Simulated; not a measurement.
Level of theory: DFT PBE, scalar-relativistic, plane waves, PAW. Settings: cutoff 420 eV, Γ-centred meshes spaced at most about 0.3 Å⁻¹, and about 0.25 Å⁻¹ or finer for metals (2π included), Gaussian smearing. Collinear spin in cells that started with moments and kept them past the coarse steps, no spin elsewhere.

These are static total energies at zero pressure. All come from trial cells, and lower structures may exist.

Task: Which of these relaxed structures of Y2ScAs3 is the lowest in energy?
A.

Space group R-3m:H (No. 166). a = 5.822 Å, b = 5.822 Å, c = 17.839 Å, α = 90.00°, β = 90.00°, γ = 120.00°
```csv
atom,site,symmetry,x,y,z
Y,6c,3m,0.0000,0.0000,0.7900
Sc,3a,-3m,0.0000,0.0000,0.0000
As,9e,.2/m,0.5000,0.0000,0.0000
```

B.

Space group I4/mmm (No. 139). a = 5.022 Å, b = 5.022 Å, c = 15.288 Å, α = 90.00°, β = 90.00°, γ = 90.00°
```csv
atom,site,symmetry,x,y,z
Y,4e,4mm,0.0000,0.0000,0.3185
Sc,2a,4/mmm,0.0000,0.0000,0.0000
As,4d,-4m2,0.0000,0.5000,0.2500
As,2b,4/mmm,0.5000,0.5000,0.0000
```

C.

Space group P-6m2 (No. 187). a = 4.575 Å, b = 4.575 Å, c = 7.611 Å, α = 90.00°, β = 90.00°, γ = 120.00°
```tsv
atom	site	symmetry	x	y	z
Y	2h	3m.	0.3333	0.6667	0.2821
Sc	1e	-6m2	0.6667	0.3333	0.0000
As	1f	-6m2	0.6667	0.3333	0.5000
As	1a	-6m2	0.0000	0.0000	0.0000
As	1b	-6m2	0.0000	0.0000	0.5000
```

D.

Space group P6/mmm (No. 191). a = 6.742 Å, b = 6.742 Å, c = 4.052 Å, α = 90.00°, β = 90.00°, γ = 120.00°
```tsv
atom	site	symmetry	x	y	z
Y	2c	-6m2	0.3333	0.6667	0.0000
Sc	1a	6/mmm	0.0000	0.0000	0.0000
As	3g	mmm	0.5000	0.0000	0.5000
```

Result: C. It has space group P-6m2 (No. 187); the next, D, with space group P6/mmm (No. 191), lies 95 meV/atom higher. Largest moments: C 0.3 μB, D 0.7 μB, B 0.7 μB, A no spin. Counting As atoms around Sc and Y (those within 1.25 times the shortest such distance or 1.15 times the sum of covalent radii, 1.27 where that leaves under three; a plus sign parts nearer from farther groups; the shortest distance is added where it exceeds 1.18 times the sum of covalent radii), the lowest has Y 6+3, Sc 3 and the next has Y 6, Sc 12 from 3.9 Å.

A magnetic state wasn't ruled out in cells without spin, among them R-3m. Another magnetic order may lie lower. Cells relaxed within their symmetry can be saddle points. Some structure types and database cells were kept out of the candidates from the start, so a known form may be missing.

Run times: 4 of the runs behind this (PBE cell relaxation; inputs of 6 atoms) took 5 to 28 min of wall time each, on one thread of Arm Neoverse N1. Launch command: `dft run input.yaml --threads 1 --pin off --max-ram 2560MiB --backend cpu --events-out ev --progress --plain --runs-dir out`. The hosts were shared, so the times are rough. The program was a development build.
